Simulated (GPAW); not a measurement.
# NbW (Fm-3m) in GPAW: convergence with grid spacing (A)

Aim: find how far grid spacing (A) must go before the results for NbW settle, at PBE. This setting moves, with any that are tied to it; all else stays.

All numbers are computed with GPAW 26.7.0; they aren't measurements. Logs are shortened: lines on timing, memory, paths and dates and some standing lists are left out, and cuts for length are marked. The log counts tension as positive stress, the text compression.

## 1. The structure

It takes space group Fm-3m (No. 225, cubic). Conventional cell: a = 5.347 Å, b = 5.347 Å, c = 5.347 Å, α = 90.00°, β = 90.00°, γ = 90.00°. Nb (site symmetry m-3m) is surrounded by 6 W at 2.67 Å. Around W (site symmetry m-3m) lie 6 Nb at 2.67 Å.

The cell was built by a generator and needn't be a form met in nature.

## 2. With grid spacing (A) 0.26

The input, run.py:

```python
from ase import Atoms
from ase.dft.bandgap import bandgap
from ase.io import write
from gpaw import GPAW

atoms = Atoms(['Nb', 'W'],
              cell=[[0.0, 2.67328356, 2.67328356],
                    [2.67328356, 0.0, 2.67328356],
                    [2.67328356, 2.67328356, 0.0]],
              scaled_positions=[[0.0, 0.0, 0.0],
                                [0.5, 0.5, 0.5]],
              pbc=True)

calc = GPAW(mode='fd',
            h=0.26,
            xc='PBE',
            kpts={'size': (9, 9, 9), 'gamma': True},
            occupations={'name': 'fermi-dirac', 'width': 0.05},
            nbands=26,
            convergence={'density': 1e-05, 'energy': 1e-05},
            maxiter=100,
            txt='gpaw.txt')
atoms.calc = calc
energy = atoms.get_potential_energy()
forces = atoms.get_forces()
calc.write('gs.gpw')
write('result.traj', atoms)
print(f'Energy: {energy:.6f} eV')
print('Forces (eV/A):')
print(forces.round(4))
print('Fermi level:', round(calc.get_fermi_level(), 4), 'eV')
print(f'Gap: {bandgap(calc)[0]:.4f} eV, direct: {bandgap(calc, direct=True)[0]:.4f} eV')
```

Potentials or basis: GPAW PAW data sets (gpaw-data 1.2.1), fd.

Launch:

```console
OMP_NUM_THREADS=1 python run.py
```

It took 20 s on 1 thread of Arm Neoverse V2, shared host; peak memory 0.18 GiB.

What came out:

```yaml
Free_energy: -19.8727 eV
Band_gap_on_the_k_mesh: none (metal or under the smearing width)
```

## 3. With grid spacing (A) 0.23

run.py, as its differences from that of step 2:

```diff
@@ -14,3 +14,3 @@
 calc = GPAW(mode='fd',
-            h=0.26,
+            h=0.23,
             xc='PBE',
```

Potentials or basis: GPAW PAW data sets (gpaw-data 1.2.1), fd.

Launch:

```console
OMP_NUM_THREADS=1 python run.py
```

Run time: 20 s. Hardware: 1 thread of Arm Neoverse V2, shared host; peak memory 0.18 GiB.

Results:

```
Free energy            : -19.8727 eV
Band gap on the k mesh : none (metal or under the smearing width)
```

## 4. With grid spacing (A) 0.2

run.py, as its differences from that of step 3:

```diff
@@ -14,3 +14,3 @@
 calc = GPAW(mode='fd',
-            h=0.23,
+            h=0.2,
             xc='PBE',
```

Launch:

```console
OMP_NUM_THREADS=1 python run.py
```

Run time: 41 s. Hardware: 1 thread of Arm Neoverse V2, shared host; peak memory 0.27 GiB.

Results (log left out):

| Quantity | Value |
| --- | --- |
| Free energy | -19.6184 eV |
| Band gap on the k mesh | none (metal or under the smearing width) |

## 5. With grid spacing (A) 0.18

run.py, as its differences from that of step 4:

```diff
@@ -14,3 +14,3 @@
 calc = GPAW(mode='fd',
-            h=0.2,
+            h=0.18,
             xc='PBE',
```

Launch:

```console
OMP_NUM_THREADS=1 python run.py
```

Run time: 40 s. Hardware: 1 thread of Arm Neoverse V2, shared host; peak memory 0.27 GiB.

The run converged. Its results:

- Free energy: -19.6184 eV
- Band gap on the k mesh: none (metal or under the smearing width)

## 6. With grid spacing (A) 0.16

run.py, as its differences from that of step 5:

```diff
@@ -14,3 +14,3 @@
 calc = GPAW(mode='fd',
-            h=0.18,
+            h=0.16,
             xc='PBE',
```

Potentials or basis: GPAW PAW data sets (gpaw-data 1.2.1), fd.

Launch:

```console
OMP_NUM_THREADS=1 python run.py
```

It took 72 s on 1 thread of Arm Neoverse V2, shared host; peak memory 0.41 GiB.

It converged, with:

```yaml
Free_energy: -19.5770 eV
Band_gap_on_the_k_mesh: none (metal or under the smearing width)
```

## 7. With grid spacing (A) 0.14

run.py, as its differences from that of step 6:

```diff
@@ -14,3 +14,3 @@
 calc = GPAW(mode='fd',
-            h=0.16,
+            h=0.14,
             xc='PBE',
```

Launch:

```console
OMP_NUM_THREADS=1 python run.py
```

It took 2 min on 1 thread of Arm Neoverse V2, shared host; peak memory 0.61 GiB.

It converged, with:

* Free energy: -19.5652 eV
* Band gap on the k mesh: none (metal or under the smearing width)

## 8. With grid spacing (A) 0.12

run.py, as its differences from that of step 7:

```diff
@@ -14,3 +14,3 @@
 calc = GPAW(mode='fd',
-            h=0.14,
+            h=0.12,
             xc='PBE',
```

Potentials or basis: GPAW PAW data sets (gpaw-data 1.2.1), fd.

Launch:

```console
OMP_NUM_THREADS=1 python run.py
```

gpaw.txt:

```text
__  _  _
 | _ |_)|_||  |
 |__||  | ||/\| - 26.7.0

Input parameters:
  mode=FD(),
  convergence={'density': 1e-05, 'energy': 1e-05},
  h=0.12,
  kpts=MonkhorstPack(size=(9, 9, 9), gamma=True),
  maxiter=100,
  nbands=26,
  occupations=Occupations(name='fermi-dirac', width=0.05),
  xc=XC(name='PBE')

Diagonalizing LCAO Hamiltonian
Converting LCAO to fd mode

               W

       Nb

Atoms  # Å, Bohr magnetons
|   | symbol |        x |        y |        z |    initial magnetic moments |
|---|--------|----------|----------|----------|-----------------------------|
| 0 |     Nb | 0.000000 | 0.000000 | 0.000000 | ( 0.0000,  0.0000,  0.0000) |
| 1 |      W | 2.673284 | 2.673284 | 2.673284 | ( 0.0000,  0.0000,  0.0000) |

Unit cell  # Å
| periodic |        x |        y |        z |  lengths |    angles |
|----------|----------|----------|----------|----------|-----------|
|      yes | 0.000000 | 2.673284 | 2.673284 | 3.780594 | 60.000000 |
|      yes | 2.673284 | 0.000000 | 2.673284 | 3.780594 | 60.000000 |
|      yes | 2.673284 | 2.673284 | 0.000000 | 3.780594 | 60.000000 |

Number of symmetries: 48
Symmetry operations  # r_c * U_cc + t_c -> r_c
|    | kind |            matrix            |
|----|------|------------------------------|
|  0 |  σ   |  1, 0, 0,  1, 0,-1,  1,-1, 0 |
|  1 |  C2  |  1, 0, 0,  1,-1, 0,  1, 0,-1 |
|  2 |  E   |  1, 0, 0,  0, 1, 0,  0, 0, 1 |
|  3 |  σ   |  1, 0, 0,  0, 0, 1,  0, 1, 0 |
|  4 |  C4  |  1, 0,-1,  1, 0, 0,  1,-1, 0 |
|  5 |  S6  |  1, 0,-1,  1,-1, 0,  1, 0, 0 |
|  6 |  σ   |  1, 0,-1,  0, 1,-1,  0, 0,-1 |
|  7 |  C3  |  1, 0,-1,  0, 0,-1,  0, 1,-1 |
|  8 |  S6  |  1,-1, 0,  1, 0, 0,  1, 0,-1 |
|  9 |  C4  |  1,-1, 0,  1, 0,-1,  1, 0, 0 |
| 10 |  C3  |  1,-1, 0,  0,-1, 1,  0,-1, 0 |
| 11 |  σ   |  1,-1, 0,  0,-1, 0,  0,-1, 1 |
| 12 |  σ   |  0, 1, 0,  1, 0, 0,  0, 0, 1 |
| 13 |  C4  |  0, 1, 0,  0, 1,-1, -1, 1, 0 |
| 14 |  C3  |  0, 1, 0,  0, 0, 1,  1, 0, 0 |
| 15 |  S6  |  0, 1, 0, -1, 1, 0,  0, 1,-1 |
| 16 |  C2  |  0, 1,-1,  1, 0,-1,  0, 0,-1 |
| 17 |  σ   |  0, 1,-1,  0, 1, 0, -1, 1, 0 |
| 18 |  S4  |  0, 1,-1,  0, 0,-1,  1, 0,-1 |
| 19 |  C4  |  0, 1,-1, -1, 1, 0,  0, 1, 0 |
| 20 |  C3  |  0, 0, 1,  1, 0, 0,  0, 1, 0 |
| 21 |  σ   |  0, 0, 1,  0, 1, 0,  1, 0, 0 |
| 22 |  S6  |  0, 0, 1,  0,-1, 1, -1, 0, 1 |
| 23 |  C4  |  0, 0, 1, -1, 0, 1,  0,-1, 1 |
| 24 |  S4  |  0, 0,-1,  1, 0,-1,  0, 1,-1 |
| 25 |  C3  |  0, 0,-1,  0, 1,-1,  1, 0,-1 |
| 26 |  C2  |  0, 0,-1,  0,-1, 0, -1, 0, 0 |
| 27 |  S6  |  0, 0,-1, -1, 0, 0,  0,-1, 0 |
| 28 |  S4  |  0,-1, 1,  1,-1, 0,  0,-1, 0 |
| 29 |  C4  |  0,-1, 1,  0, 0, 1, -1, 0, 1 |
| 30 |  C2  |  0,-1, 1,  0,-1, 0,  1,-1, 0 |
| 31 |  σ   |  0,-1, 1, -1, 0, 1,  0, 0, 1 |
| 32 |  C3  |  0,-1, 0,  1,-1, 0,  0,-1, 1 |
| 33 |  S6  |  0,-1, 0,  0, 0,-1, -1, 0, 0 |
| 34 |  S4  |  0,-1, 0,  0,-1, 1,  1,-1, 0 |
| 35 |  C2  |  0,-1, 0, -1, 0, 0,  0, 0,-1 |
| 36 |  C2  | -1, 1, 0,  0, 1, 0,  0, 1,-1 |
| 37 |  S6  | -1, 1, 0,  0, 1,-1,  0, 1, 0 |
| 38 |  S4  | -1, 1, 0, -1, 0, 1, -1, 0, 0 |
| 39 |  C3  | -1, 1, 0, -1, 0, 0, -1, 0, 1 |
| 40 |  S6  | -1, 0, 1,  0, 0, 1,  0,-1, 1 |
| 41 |  C2  | -1, 0, 1,  0,-1, 1,  0, 0, 1 |
| 42 |  C3  | -1, 0, 1, -1, 1, 0, -1, 0, 0 |
| 43 |  S4  | -1, 0, 1, -1, 0, 0, -1, 1, 0 |
| 44 |  C2  | -1, 0, 0,  0, 0,-1,  0,-1, 0 |
| 45 |  i   | -1, 0, 0,  0,-1, 0,  0, 0,-1 |
| 46 |  σ   | -1, 0, 0, -1, 1, 0, -1, 0, 1 |
| 47 |  C2  | -1, 0, 0, -1, 0, 1, -1, 1, 0 |

BZ-sampling:
  Number of BZ points: 729
  Number of IBZ points: 35

  Monkhorst-Pack size: [9, 9, 9]
  Monkhorst-Pack shift: [0, 0, 0]

K-points  # in reciprocal-cell coordinates
|     |                                coordinates |     weight |
|-----|--------------------------------------------|------------|
|   0 | (  0.00000000,   0.00000000,   0.00000000) | 0.00137174 |
|   1 | (  0.11111111,   0.11111111,   0.00000000) | 0.00823045 |
|   2 | (  0.11111111,   0.11111111,   0.11111111) | 0.01097394 |
|   3 | (  0.22222222,   0.11111111,   0.11111111) | 0.01646091 |
|   4 | (  0.22222222,   0.22222222,   0.00000000) | 0.00823045 |
|   5 | (  0.22222222,   0.22222222,   0.11111111) | 0.03292181 |
|   6 | (  0.22222222,   0.22222222,   0.22222222) | 0.01097394 |
|   7 | (  0.33333333,   0.22222222,   0.11111111) | 0.03292181 |
|   8 | (  0.33333333,   0.22222222,   0.22222222) | 0.03292181 |
|   9 | (  0.33333333,   0.33333333,  -0.33333333) | 0.01646091 |
| ... |                                            |            |
|  34 | (  0.44444444,   0.44444444,   0.44444444) | 0.01097394 |

Uniform wave function grid shape: (np.int64(24), np.int64(24), np.int64(24))
Spin-components: 1 (collinear spins)
Bands:           26
Projectors:      12
Spin-degeneracy: 2
Datatype:        complex128

Parallelization:
  kpt:    1
  domain: 1
  band:   1

Density:
  Valence electrons: 27.0
  Components: 1
  Grid points: [24 24 24]
  Charge: 0.0  # |e|

Potential:
  Grid points: [24 24 24]

species:
  Nb:
    name:    Niobium
    Z:       41.0
    valence: 13
    core:    28
    charge:  0.0  # [|e|]
    compensation charges:
      type: gauss
      rc: 0.40  # [Å]
      lmax: 2
    cutoffs:
      filter: 2.35  # [Å]
      core: 1.51  # [Å]
    projectors
    | kind |    occ | energy [eV] | rcut [Å] |
    |------|--------|-------------|----------|
    |   4s |  2.000 |     -58.361 |    1.323 |
    |   5s |  1.000 |      -3.980 |    1.323 |
    |   4p |  6.000 |     -34.526 |    1.323 |
    |   5p |  0.000 |      -1.111 |    1.323 |
    |   4d |  4.000 |      -3.041 |    1.244 |
    |    d |        |      24.171 |    1.244 |

    Using partial waves for Nb as LCAO basis

  W:
    name:    Tungsten
    Z:       74.0
    valence: 14
    core:    60
    charge:  0.0  # [|e|]
    compensation charges:
      type: gauss
      rc: 0.40  # [Å]
      lmax: 2
    cutoffs:
      filter: 2.36  # [Å]
      core: 3.02  # [Å]
    projectors
    | kind |    occ | energy [eV] | rcut [Å] |
    |------|--------|-------------|----------|
    |   5s |  2.000 |     -78.830 |    1.344 |
    |   6s |  2.000 |      -5.697 |    1.344 |
    |   5p |  6.000 |     -43.233 |    1.355 |
    |   6p |  0.000 |      -1.367 |    1.355 |
    |   5d |  4.000 |      -4.494 |    1.228 |
    |    d |        |      22.717 |    1.228 |

    Using partial waves for W as LCAO basis

Reference energy: -542677.819444  # eV

eigensolver:
  PPCG
  Converge bands: occupied
  niter=2

density mixing:
  MSR1-Mixer
  Pratt-step length: 0.05
  Maximum mixing coefficient: 0.75
  Old densities: 10
  SVD Regularization: 0.005
  Good broyden scale: 1.0
  Trust region scale: 1.0
  Backstep threshold: 4.0
  History deletion threshold: 6.0
  Fourier metric: weight=20.0, sigma=0.015

occupation numbers:
  Fermi-Dirac:
    width: 0.0500  # eV

FastPoissonSolver using
    Stencil: 12*3+1=37 point O(h^6) finite-difference Laplacian
    FFT axes: [np.int64(0), np.int64(1), np.int64(2)]
    FST axes: []

xc functional:
  name: PBE with 2 nearest neighbor stencil
interpolation: tri-quintic # 5. degree polynomial

convergence criteria:
- Maximum integral of absolute [dens]ity change: 1e-05 electrons / valence electron
- Maximum [total energy] change in last 3 cyles: 1e-05 eV / valence electron
- Maximum integral of absolute [eigenst]ate change: 4e-08 eV^2 / valence electron
maximum number of iterations: 100

SCF iterations
|iter     | |      energy | eigst |  dens |
|---------|-|-------------|-------|-------|
|iter:   1| |  -20.527320 | +0.37 |       |
|iter:   2| |  -20.231291 | -1.15 | -1.11 |
|iter:   3| |  -19.577246 | -1.15 | -1.18 |
|iter:   4| |  -19.559142 | -2.02 | -1.58 |
|iter:   5| |  -19.559991 | -3.00 | -1.93 |
|iter:   6| |  -19.560866 | -3.41 | -2.25 |
|iter:   7| |  -19.560677 | -4.55 | -2.96 |
|iter:   8| |  -19.560677c| -5.95 | -3.86 |
|iter:   9| |  -19.560677c| -7.07 | -4.45 |
|iter:  10| |  -19.560677c| -7.61c| -5.31c|

Converged in 10 steps
Energy contributions relative to reference atoms: (reference = -542677.819444)

Energy contributions:
  Kinetic:           2.498424
  Coulomb:          -7.482550
  Zero:             -0.104148
  External:          0.000000
  Xc:              -14.467895
  Entropy:          -0.009016
  Spinorbit:         0.000000
  ----------------------------
  Free energy:     -19.565185
  Extrapolated:    -19.560677

dipole moment: (-19.560211, -19.560211, -19.560211)  # |e|*Ang

Fermi level: 10.940
Eigenvalues  # (at kpt = [0.000, 0.000, 0.000])
| band index |      eig [eV] | occ [0-2] |
|------------|---------------|-----------|
|          0 |       -62.478 |     2.000 |
|        ... |               |           |
|          6 |       -19.673 |     2.000 |
|          7 |       -19.673 |     2.000 |
|          8 |         4.012 |     2.000 |
|          9 |         7.509 |     2.000 |
|         10 |         7.509 |     2.000 |
|         11 |         7.868 |     2.000 |
[... 8 lines left out ...]
|         20 |        22.845 |     0.000 |
|         21 |        22.846 |     0.000 |
|        ... |               |           |
|         25 |        25.981 |     0.000 |

No gap
No difference between direct/indirect transitions

Forces  # eV/Ang
|       x |        y |        z |
|---------|----------|----------|
| 0.00000 | -0.00000 | -0.00000 |  # Nb   0
| 0.00000 | -0.00000 | -0.00000 |  # W    1

# Writing to gs.gpw (mode='')
```

It took 1.9 min on 1 thread of Arm Neoverse V2, shared host; peak memory 0.61 GiB.

Results:

```
Free energy            : -19.5652 eV
Band gap on the k mesh : none (metal or under the smearing width)
```

## 9. Summary

| grid spacing (A) | energy less the tightest run, at zero smearing (meV/atom) | SCF cycles | CPU time (s) | peak memory (GiB) |
| --- | --- | --- | --- | --- |
| 0.26 | -153.79 | 10 | 20 | 0.18 |
| 0.23 | -153.79 | 10 | 20 | 0.18 |
| 0.2 | -26.63 | 10 | 41 | 0.27 |
| 0.18 | -26.63 | 10 | 40 | 0.27 |
| 0.16 | -5.91 | 10 | 72 | 0.41 |
| 0.14 | 0.00 | 10 | 120 | 0.61 |
| 0.12 | 0.00 | 10 | 120 | 0.61 |

Against the tightest run, the energy stays within 1 meV/atom from 0.14 on. The tightest run that finished is the yardstick and may itself not be fully converged.

Caveats: the real-space grid adds noise to forces.
